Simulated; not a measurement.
Level of theory: DFT PBE, scalar-relativistic, plane waves, PAW. All cells share a 420 eV cutoff and Γ-centred k meshes spaced at most about 0.3 Å⁻¹ (about 0.25 or finer for metals, 2π included). No spin polarisation in the final relaxations.

These are static total energies at zero pressure. All come from trial cells, and lower structures may exist.

Task: Order these relaxed structures of Si3Ru by energy, lowest first, with the energy over the lowest of them.
A.

```cif
data_structure
_symmetry_space_group_name_H-M 'I4/mmm'
_symmetry_Int_Tables_number 139
_cell_length_a 4.7583
_cell_length_b 4.7583
_cell_length_c 4.8965
_cell_angle_alpha 90.000
_cell_angle_beta 90.000
_cell_angle_gamma 90.000
_cell_volume 110.86
loop_
_atom_site_label
_atom_site_type_symbol
_atom_site_symmetry_multiplicity
_atom_site_Wyckoff_symbol
_atom_site_fract_x
_atom_site_fract_y
_atom_site_fract_z
_atom_site_occupancy
Si1 Si 4 d 0.00000 0.50000 0.25000 1
Si2 Si 2 b 0.00000 0.00000 0.50000 1
Ru1 Ru 2 a 0.00000 0.00000 0.00000 1
```

B.

```cif
data_structure
_symmetry_space_group_name_H-M 'P4/mmm'
_symmetry_Int_Tables_number 123
_cell_length_a 4.2646
_cell_length_b 4.2646
_cell_length_c 3.0421
_cell_angle_alpha 90.000
_cell_angle_beta 90.000
_cell_angle_gamma 90.000
_cell_volume 55.33
loop_
_atom_site_label
_atom_site_type_symbol
_atom_site_symmetry_multiplicity
_atom_site_Wyckoff_symbol
_atom_site_fract_x
_atom_site_fract_y
_atom_site_fract_z
_atom_site_occupancy
Si1 Si 1 b 0.00000 0.00000 0.50000 1
Si2 Si 2 f 0.00000 0.50000 0.00000 1
Ru1 Ru 1 d 0.50000 0.50000 0.50000 1
```

C.

```cif
data_structure
_symmetry_space_group_name_H-M 'Fm-3m'
_symmetry_Int_Tables_number 225
_cell_length_a 6.0203
_cell_length_b 6.0203
_cell_length_c 6.0203
_cell_angle_alpha 90.000
_cell_angle_beta 90.000
_cell_angle_gamma 90.000
_cell_volume 218.20
loop_
_atom_site_label
_atom_site_type_symbol
_atom_site_symmetry_multiplicity
_atom_site_Wyckoff_symbol
_atom_site_fract_x
_atom_site_fract_y
_atom_site_fract_z
_atom_site_occupancy
Si1 Si 8 c 0.25000 0.75000 0.75000 1
Si2 Si 4 b 0.50000 0.00000 0.00000 1
Ru1 Ru 4 a 0.00000 0.00000 0.00000 1
```

D.

```cif
data_structure
_symmetry_space_group_name_H-M 'P4/mmm'
_symmetry_Int_Tables_number 123
_cell_length_a 2.8498
_cell_length_b 2.8498
_cell_length_c 6.9086
_cell_angle_alpha 90.000
_cell_angle_beta 90.000
_cell_angle_gamma 90.000
_cell_volume 56.11
loop_
_atom_site_label
_atom_site_type_symbol
_atom_site_symmetry_multiplicity
_atom_site_Wyckoff_symbol
_atom_site_fract_x
_atom_site_fract_y
_atom_site_fract_z
_atom_site_occupancy
Si1 Si 2 h 0.50000 0.50000 0.78035 1
Si2 Si 1 b 0.00000 0.00000 0.50000 1
Ru1 Ru 1 a 0.00000 0.00000 0.00000 1
```

Result: D (0 meV/atom), A (98 meV/atom), C (162 meV/atom), B (260 meV/atom). Forms: D Si and Ru ordered on fcc sites, P4/mmm; A I4/mmm; C BiF3 (D0_3) type, Fm-3m; B Si and Ru ordered on bcc sites, P4/mmm. Counting Si atoms around Ru (those within 1.25 times the shortest such distance or 1.15 times the sum of covalent radii; a plus sign parts nearer from farther groups): D has Ru 8; A has Ru 2+8; C has Ru 8+6; B has Ru 8+4. A holds Si–Si chains (shortest 2.45 Å) (bonds between like non-metal atoms; other contacts aren't counted).

Cells relaxed within their symmetry can be saddle points. Some structure types and database cells were kept out of the candidates from the start, so a known form may be missing.

Time and hardware: 4 of the runs behind this (PBE cell relaxation; inputs of 4 atoms) took 19 to 84 s of wall time each, on one thread of Intel Xeon Platinum 8259CL (Skylake/Cascade Lake). Launch command: `dft run input.yaml --threads 1 --pin off --max-ram 2560MiB --backend cpu --events-out ev --progress --plain --runs-dir out`. The hosts were shared, and the program was a development build.
